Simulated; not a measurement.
These are results of an electronic-structure code, DFT PBE, scalar-relativistic, plane waves, PAW, not measurements. All cells share a 420 eV cutoff and Γ-centred k meshes spaced about 0.3 Å⁻¹ or finer (0.25 for metals, 2π included). Collinear spin in cells that started with moments and kept them past the coarse steps, no spin elsewhere.

These are static total energies at zero pressure. All come from trial cells, and lower structures may exist.

Task: These unrelaxed guesses for Cd2CuO3 are each relaxed within their symmetry. Order them by the energy at which they end, lowest first.
A.

```
Cd Cu O
1.0
    -1.57500    2.60000    5.12500
     1.57500   -2.60000    5.12500
     1.57500    2.60000   -5.12500
Cd Cu O
2 1 3
Direct
  0.33300 0.33300 0.00000
  0.66700 0.66700 0.00000
  0.00000 0.00000 0.00000
  0.14500 0.64500 0.50000
  0.85500 0.35500 0.50000
  0.50000 0.00000 0.50000
```

B.

```
Cd Cu O
1.0
    -1.70000    1.97500    6.25000
     1.70000   -1.97500    6.25000
     1.70000    1.97500   -6.25000
Cd Cu O
2 1 3
Direct
  0.64500 0.64500 0.00000
  0.35500 0.35500 0.00000
  0.00000 0.00000 0.00000
  0.15500 0.15500 0.00000
  0.84500 0.84500 0.00000
  0.50000 0.00000 0.50000
```

Result: B (ends in Immm, 0 meV/atom), A (ends in Immm, 39 meV/atom).

In such compounds of Cu a zero gap at this level may well be an artefact, since no Hubbard U is applied. In Immm at 12.6 Å³/atom an odd number of electrons in the primitive cell allows no gap without spin; a larger cell or a magnetic state could open one. The magnetic state reached may not be the lowest. Cells relaxed within their symmetry can be saddle points; a later kick test found a lower structure for Cd2CuO3 Immm. Some types were kept out of the candidates beforehand, so the set may lack a known form.

Run times: 4 of the runs behind this (PBE cell relaxation; inputs of 6 atoms) took 50 s to 12 min of wall time each, on one thread of Intel Xeon Platinum 8375C (Ice Lake). Launch command: `dft run input.yaml --threads 1 --pin off --max-ram 2560MiB --backend cpu --events-out ev --progress --plain --runs-dir out`. The hosts were shared, and the program was a development build.
